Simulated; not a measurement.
Level of theory: DFT PBE, scalar-relativistic, plane waves, PAW. All cells share a 420 eV cutoff and Γ-centred k meshes spaced about 0.3 Å⁻¹ or finer (0.25 for metals, 2π included). No spin polarisation.

This relaxed MoW₂C₄ cell comes from a structure search over trial cells.

```
Mo W C
1.0
     4.30540   -3.03342    0.00000
     4.30540    3.03342    0.00000
     0.00000    0.00000    6.05978
Mo W C
2 4 8
Direct
  0.28469 0.71531 0.99365
  0.71531 0.28469 0.49365
  0.22163 0.24683 0.25259
  0.77837 0.75316 0.75259
  0.75316 0.77837 0.25259
  0.24683 0.22163 0.75259
  0.00658 0.50309 0.50136
  0.50309 0.00658 0.00136
  0.99342 0.49691 0.00136
  0.49691 0.99342 0.50136
  0.49806 0.50194 0.25102
  0.00578 0.99422 0.74766
  0.99422 0.00578 0.24766
  0.50194 0.49806 0.75103
```

Question: Is this structure dynamically stable?

Answer: As far as tested, yes. The phonons on a 2×2×1 q mesh of the computed 14-atom cell show no imaginary mode. (Phonon run: 6×6×6 k mesh, Gaussian smearing of 0.10 eV.) After random moves of the atoms it relaxes back. The optical modes at Γ run from 56 to 815 cm⁻¹. Around Mo lie 2 C at 1.97–2.03 Å, 4 C at 2.21–2.34 Å and 8 W at 2.99–3.13 Å; W has 6 C at 2.02–2.29 Å, 4 Mo at 2.99–3.13 Å and 4 W at 3.03–3.05 Å; C on a site of symmetry 1 has 4 W at 2.09–2.20 Å and 1 Mo at 2.21 Å; C on a site of symmetry m has 2 Mo at 1.97–2.03 Å and 2 W at 2.29 Å; 1 more site not described.

These runs have no spin–orbit coupling, which can matter for W. Phonons of metals hang on the k mesh and the smearing.

Wall time of the runs, where recorded: PBE cell relaxation (14 atoms), 2.2 min on 4 threads; PBE phonon run, 46 min on 3 threads. They ran on Intel Xeon at 2.7 GHz. Launch command of the longer: `dft run input.yaml --threads 3 --pin off --max-ram 7680MiB --backend cpu --events-out ev --progress --plain --runs-dir out`. The times give a sense of scale, and aren't a controlled comparison. The hosts were shared with other jobs. The program was a development build.
